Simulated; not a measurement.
Relaxing YSi2Ir2

These are results of DFT PBEsol, scalar-relativistic, plane waves, PAW, not measurements. Cutoff 420 eV, Γ-centred k mesh, Gaussian smearing, no spin polarisation in the final step.

YSi2Ir2 was placed on the sites of a reported Nb2CS2 cell (P-3m1, No. 164), with Y in place of C, Si in place of Nb, Ir in place of S, at a guessed volume.

```
Y Si Ir
1.0
     3.29459    0.00000    0.00000
    -1.64729    2.85320    0.00000
     0.00000    0.00000    8.61389
Y Si Ir
1 2 2
Direct
  0.00000 0.00000 0.00000
  0.33333 0.66667 0.14100
  0.66667 0.33333 0.85900
  0.33333 0.66667 0.66700
  0.66667 0.33333 0.33300
```

Steps on the 6×6×2 mesh (5 atoms). 11 of 18 steps are shown, and the free energy counts from the last. Trial steps that were taken back and renewals of the plane-wave basis can be among the rows.

```csv
step,ΔF (meV/atom),V (Å³/atom),P (GPa),largest force component (eV/Å)
1,2413.2,16.19,22.51,10.556
3,1038.0,17.17,13.43,4.790
4,682.3,18.05,6.57,2.250
6,250.5,17.55,1.14,1.044
7,154.5,17.31,3.47,0.694
9,52.2,17.17,5.09,0.860
10,47.4,17.84,-3.39,0.675
12,35.1,17.67,-0.21,0.022
13,5.8,17.67,2.32,0.027
15,0.1,17.94,-0.28,0.019
18,0.0,17.91,0.09,0.011
```

A final relaxation ran on a 12×12×6 mesh. The relaxed crystal, P-3m1 (No. 164):

```
Y Si Ir
1.0
     3.95988    0.00000    0.00000
    -1.97994    3.42936    0.00000
     0.00000    0.00000    6.57428
Y Si Ir
1 2 2
Direct
  0.00000 0.00000 0.00000
  0.33333 0.66667 0.28283
  0.66667 0.33333 0.71717
  0.33333 0.66667 0.64685
  0.66667 0.33333 0.35315
```

```yaml
Volume_per_atom: 17.86 Å³
Density: 9.85 g/cm³
Energy_over_the_elements: -0.83 eV/atom
Gap_on_the_12×12×6_mesh: 0 eV (a metal)
```

Formation energies are uncorrected and refer to the elements' standard structures at the same level.

The final run used a 12×12×6 mesh on its 5-atom cell and 0.10 eV smearing. The k mesh leaves about 4 meV/atom of noise in metals. Spin–orbit coupling is left out.

Symmetry constrained the relaxation, so the result can be a saddle point.

Cost: 4 runs of about 1.8 core-minutes in all, on Arm Neoverse V2 (shared hosts).